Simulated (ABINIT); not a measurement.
Runs of ABINIT 10.8.3 (patched build) on Al2BP. It takes space group P3m1 (No. 156, trigonal). The conventional cell has a = 3.431 Å, b = 3.431 Å, c = 6.675 Å, α = 90.00°, β = 90.00°, γ = 120.00°. Around Al (site symmetry 3m) lie 1 B at 2.08 Å and 3 P at 2.35 Å. Al (site symmetry 3m) has 3 B at 2.21 Å and 1 P at 2.37 Å as nearest neighbours. B (site symmetry 3m) has 4 Al at 2.08 to 2.21 Å as nearest neighbours. Around P (site symmetry 3m) lie 4 Al at 2.35 to 2.37 Å. The cell was built by a generator and needn't be a form met in nature.

```csv
level,potentials or basis,cutoff (eV),gap on the mesh (eV),pressure (GPa),largest force (eV/Å)
PBE,PseudoDojo NC SR PBE v0.5 standard,1034,none,2.4,(a)
PBEsol,PseudoDojo NC SR PBEsol v0.4.1 standard,925,none,0.6,0.07
PBEsol,PseudoDojo NC SR PBEsol v0.4 stringent,1034,none,0.6,0.07
LDA,PseudoDojo NC SR LDA v0.4 stringent,1034,none,-1.7,0.07
```

Alike in all rows: task single point; no spin polarisation; cell as given; k mesh 7 × 7 × 3; smearing fermi-dirac 0.05 eV.

Task: Estimate the missing entries.

Result: (a) 0.06.

A k mesh can miss the band edges.

A gap of «none» marks a metal or a gap under the smearing width.

Not every run made on this cell is shown here.

Wall-clock times with 4 atoms in the input: PBEsol single point (2 runs), 71 s each; PBE single point, 81 s; LDA single point, 88 s. They ran on one thread of various AMD EPYC, Arm Neoverse and Intel Xeon processors. Launch command: `abinit run.abi > log 2>&1`. Each time covers all that its run computed. The hosts were shared with other jobs.
